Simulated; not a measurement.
Structure types of TlI were relaxed at one common pressure (all-electron LAPW under r²SCAN, scalar-relativistic, no spin polarisation, zero temperature). They take these volumes:

```
               type  space group  V (Å³/atom)
               CsCl        Pm-3m        27.88
         zincblende        F-43m        38.31
distorted anti NiAs     P6_3/mmc        28.52
         flat h-MgO     P6_3/mmc        35.48
```

Question: At about which pressure, and is the densest type also the lowest in enthalpy?

Answer: 14 GPa. The densest is CsCl, and it is also the lowest in enthalpy among these.

Time and hardware: 4 timed runs behind this (inputs of 2 to 4 atoms) took 27 to 77 s of wall time each, on 2 threads of Arm Neoverse V1. The hosts were shared, and the program was a development build.
